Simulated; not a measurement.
Theory: DFT PBE, scalar-relativistic, plane waves, PAW. All cells share a 420 eV cutoff and Γ-centred k meshes spaced about 0.3 Å⁻¹ or finer (0.25 for metals, 2π included). No spin polarisation in the final relaxations.

All energies are static (0 K, no zero-point motion). All come from trial cells, and lower structures may exist.

**Question.** These unrelaxed guesses for SnC₄ are each relaxed within their symmetry. Order them by the energy at which they end, lowest first.
1.

```
CELL_PARAMETERS angstrom
4.93000 0.00000 0.00000
-2.46500 4.26951 0.00000
0.00000 0.00000 7.50000
ATOMIC_POSITIONS crystal
Sn 0.33333 0.66667 0.56000
Sn 0.66667 0.33333 0.44000
C 0.33333 0.66667 0.00000
C 0.16667 0.33333 0.00000
C 0.66667 0.83333 0.00000
C 0.16667 0.83333 0.00000
C 0.66667 0.33333 0.00000
C 0.83333 0.16667 0.00000
C 0.83333 0.66667 0.00000
C 0.33333 0.16667 0.00000
```

2.

```
CELL_PARAMETERS angstrom
4.27000 0.00000 0.00000
-2.13500 3.69793 0.00000
0.00000 0.00000 14.40000
ATOMIC_POSITIONS crystal
Sn 0.00000 0.00000 0.50000
Sn 0.66667 0.33333 0.65300
Sn 0.33333 0.66667 0.34700
C 0.00000 0.33333 0.11800
C 0.33333 0.33333 0.11800
C 0.33333 0.00000 0.11800
C 0.66667 0.00000 0.11800
C 0.66667 0.66667 0.11800
C 0.00000 0.66667 0.11800
C 0.33333 0.33333 0.88200
C 0.33333 0.00000 0.88200
C 0.00000 0.33333 0.88200
C 0.66667 0.00000 0.88200
C 0.66667 0.66667 0.88200
C 0.00000 0.66667 0.88200
```

**Answer.** 2 (ends in P-3m1, 0 meV/atom), 1 (ends in P-3m1, 20 meV/atom). Even the lowest end lies +0.08 eV/atom against the elements.

No dispersion correction is applied, so the spacing and binding between layers, chains or molecules are poorly described (P-3m1 at 16.8 Å³/atom, P-3m1 at 19.1 Å³/atom), and this can change margins and order among such cells. Cells relaxed within their symmetry can be saddle points. Some structure types and database cells were kept out of the candidates from the start, so a known form may be missing.

Timing: 4 of the runs behind this (PBE cell relaxation; inputs of 10 to 15 atoms) took 45 s to 2.7 min of wall time each, on one thread of Intel Xeon at 2.5 GHz (Skylake/Cascade Lake). Launch command: `dft run input.yaml --threads 1 --pin off --max-ram 2560MiB --backend cpu --events-out ev --progress --plain --runs-dir out`. The hosts were shared, so the times are rough. The program was a development build.
